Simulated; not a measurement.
SrHfO3 built on the cubic perovskite prototype, relaxed with r2SCAN in a PAW code: it is cubic, Pm-3m (No. 221); conventional cell a = 4.118 Å, 13.97 Å³ an atom. Sr is surrounded by 12 O at 2.91 Å; Hf is surrounded by 6 O at 2.06 Å; O is surrounded by 2 Hf at 2.06 Å and 4 Sr at 2.91 Å. It was then strained (epitaxial in the xy plane), atoms relaxed again within the symmetry left. Unstrained, HSE06 gives 5.358 eV (R → Γ, 4×4×4 mesh), and the band edges keep their places in every row. The normal direction was relaxed to zero stress. Only one sign of strain is shown, since it lowers the symmetry, and equivalent edge states can then move with another slope on the other side. Stress is positive in compression. (Calculated; spin-unpolarised; the phase may be known or hypothetical.)

Axes as in this cell:
```
Sr Hf O
1.0
     4.11806    0.00000    0.00000
     0.00000    4.11806    0.00000
     0.00000    0.00000    4.11806
Sr Hf O
1 1 3
Direct
  0.00000 0.00000 0.00000
  0.50000 0.50000 0.50000
  0.50000 0.50000 0.00000
  0.50000 0.00000 0.50000
  0.00000 0.50000 0.50000
```

```
strain (%)        ε  ΔE_g, HSE06 (eV)  Δσ_xx, r2SCAN (GPa)
      +1.0  +0.0100            -0.090                -3.90
      +2.0  +0.0200            -0.173                -7.38
      +3.0  +0.0300            -0.250               -10.50
      +4.0  +0.0400            -0.322               -13.27
```

**Question.** Fit ΔE_g = a x + b x² to these rows by least squares, with x = ε.

**Answer.** The normal equations take Σx² = 3.000e-03, Σx³ = 1.000e-04, Σx⁴ = 3.540e-06, ΣxΔE = -2.474e-02 and Σx²ΔE = -8.184e-04, and give a = -9.26 eV, b = +30.3 eV; the largest residual is 0.000 eV.

**Question.** Fit the change of σ_xx in the same way.

**Answer.** Δσ_xx = -406.9 x + (1884) x² GPa. The slope, 407 GPa, is the biaxial modulus of the film.

**Question.** Predict the withheld row at +2.5 % (x = +0.0250).

**Answer.** ΔE_g ≈ -9.26 × (+0.0250) + (30.3) × (+0.0250)² = -0.213 eV, and Δσ_xx ≈ -8.99 GPa. The runs give -0.212 eV and -8.98 GPa, off by +0.001 eV and +0.01 GPa.

Spin-orbit coupling is left out, which matters wherever the heavy atoms make up the band edges.

Wall times with 5 atoms in the input: r2SCAN single point (6 runs), 4.5 to 8.3 s each on 2 threads; HSE06 single point (6 runs), 16 to 74 s each on 2 threads, plus one NVIDIA H100 GPU for 4 of the runs. They ran on 2 threads of AMD EPYC 7R13 (Zen 3), where recorded, plus one NVIDIA H100 GPU for 4 of the runs. This isn't a like-for-like benchmark. Some hosts were shared, and the program was a development build.
